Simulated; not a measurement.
Level of theory: DFT PBE, scalar-relativistic, plane waves, PAW. All cells share a 420 eV cutoff and Γ-centred k meshes spaced about 0.3 Å⁻¹ or finer (0.25 for metals, 2π included). No spin polarisation.

These are static total energies at zero pressure.

Two forms of AlIn7 were relaxed alike.

A.

```
Al In
1.0
     6.68919    0.00000    0.00000
    -3.34460    5.79301    0.00000
     0.00000    0.00000    5.45219
Al In
1 7
Direct
  0.66667 0.33333 0.50000
  0.16641 0.33281 0.50000
  0.66719 0.83359 0.50000
  0.16641 0.83359 0.50000
  0.82955 0.17045 0.00000
  0.34090 0.17045 0.00000
  0.82955 0.65910 0.00000
  0.33333 0.66667 0.00000
```

B.

```
Al In
1.0
     0.00000    4.71938    4.71938
     4.71938    0.00000    4.71938
     4.71938    4.71938    0.00000
Al In
1 7
Direct
  0.50000 0.50000 0.50000
  0.50000 0.00000 0.00000
  0.00000 0.50000 0.50000
  0.00000 0.50000 0.00000
  0.50000 0.00000 0.50000
  0.00000 0.00000 0.50000
  0.50000 0.50000 0.00000
  0.00000 0.00000 0.00000
```

Question: Which form is favoured at zero pressure, and by what margin per atom?

Answer: They are level within the accuracy (4 meV/atom apart, with B the lower in these runs). A has Al and In ordered on hcp sites, space group P-6m2 (No. 187), 26.4 Å³/atom and no gap on its mesh; B has Al and In ordered on fcc sites, space group Fm-3m (No. 225), 26.3 Å³/atom and no gap. Even the lower one lies +0.07 eV/atom against the reference forms of the elements (uncorrected), so neither is stable at this level. In A, Al is surrounded by 12 In at 3.32–3.34 Å; In on a site of symmetry mm2 has 10 In at 3.34–3.35 Å and 2 Al at 3.34 Å; In on a second site of symmetry mm2 has 10 In at 3.27–3.42 Å and 2 Al at 3.32 Å; 1 more site not described. In B, around Al lie 12 In at 3.34 Å; In on a site of symmetry mmm is surrounded by 10 In at 3.34 Å and 2 Al at 3.34 Å; In on a site of symmetry m-3m has 12 In at 3.34 Å. Both come from trial cells of a structure search, whose lowest cell (P4/nmm, 26.1 Å³/atom) lies 38 meV/atom below the lower of the two.

The k mesh leaves some 4 meV/atom of noise in the energy of each metallic cell. Cells relaxed within their symmetry can be saddle points. Some types were kept out of the candidates beforehand, so the set may lack a known form.

Cost: 3 of the runs behind this (PBE cell relaxation; inputs of 8 to 16 atoms) needed 93 s to 20 min of wall time each, on one thread of AMD EPYC (Zen 3). Launch command: `dft run input.yaml --threads 1 --pin off --max-ram 2560MiB --backend cpu --events-out ev --progress --plain --runs-dir out`. The hosts were shared, so the times are rough. The program was a development build.
